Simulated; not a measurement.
Cu Kα1 powder pattern (kinematic, no thermal factors).
2θ (°) (relative intensity): 12.84 (79), 25.85 (31), 29.03 (44), 34.48 (93), 40.42 (72), 42.58 (14), 43.59 (100), 48.61 (22), 53.15 (12), 58.49 (23), 60.16 (5), 65.00 (10), 66.61 (9), 68.01 (4), 68.04 (9), 68.84 (21), 69.70 (22), 75.70 (37), 82.19 (9), 82.97 (13), 87.41 (8), 88.84 (2)

The pattern is computed from a structure relaxed with DFT PBE, scalar-relativistic, plane waves, PAW. No spin polarisation. Its elements are Se, Ti.

Problem. Give the structure.

Solution. TiSe$_{2}$.
Space group I4/mmm (No. 139). a = 3.153 Å, b = 3.153 Å, c = 13.774 Å, α = 90.00°, β = 90.00°, γ = 90.00°
```tsv
atom	site	symmetry	x	y	z
Ti	2a	4/mmm	0.0000	0.0000	0.0000
Se	4e	4mm	0.0000	0.0000	0.3866
```

A pattern alone doesn't exclude other cells with like lines; this is the one computed.

Another cell of TiSe2 relaxed alike, in P-4m2, lies 90 meV/atom lower, so this cell isn't the stable form at this level.

The structure comes from a generated guess; another structure or a mixture of phases may lie lower. No dispersion correction is applied, so the spacing between layers, chains or molecules is poorly fixed.

Wall time of the runs with 3 atoms in the input, where recorded: PBE single point, 1.8 min; PBE cell relaxation (2 runs), 13 s to 3.8 min each. They ran on one thread of Intel Xeon Platinum 8488C (Sapphire Rapids). This isn't a like-for-like benchmark. The hosts were shared, and the program was a development build.
